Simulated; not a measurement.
Mg3NiSe4 (P-3m1) at 2 levels of theory

One geometry, relaxed with PBE; plane waves with PAW potentials, scalar-relativistic. Collinear spin, ending at 2.0 μB a primitive cell. Gaps are the least over mesh and band path; pressure is positive in compression.

```
Mg Ni Se
1.0
     3.84151    0.00000    0.00000
    -1.92076    3.32685    0.00000
     0.00000    0.00000   12.40836
Mg Ni Se
3 1 4
Direct
  0.00000 0.00000 0.73893
  0.00000 0.00000 0.26107
  0.00000 0.00000 0.00000
  0.00000 0.00000 0.50000
  0.33333 0.66667 0.86942
  0.66667 0.33333 0.13058
  0.33333 0.66667 0.39248
  0.66667 0.33333 0.60752
```

```
level  cutoff (eV)   k mesh  gap (eV)  pressure (GPa)  largest moment (μB)
  PBE          420  12×12×4      0.17             0.0                 1.24
```

Task: What comes out on the same cell with r2SCAN?

Result:
```csv
level,cutoff (eV),k mesh,gap (eV),pressure (GPa),largest moment (μB)
r2SCAN,500,12×12×4,1.05,-1.0,1.40
```

The state reached may not be the lowest one. Moments started parallel, and an antiferromagnetic order may lie lower.

The structure comes from a generated guess; another structure or a mixture of phases may lie lower.

Time and hardware: 3 of the runs behind this (inputs of 8 atoms) took 5.7 to 10 min of wall time each, on one thread of Intel Xeon at 2.7 GHz. For example: PBE cell relaxation, 6 min; r2SCAN single point, 10 min. Each time covers all that its run computed. The hosts were shared with other jobs. The program was a development build.
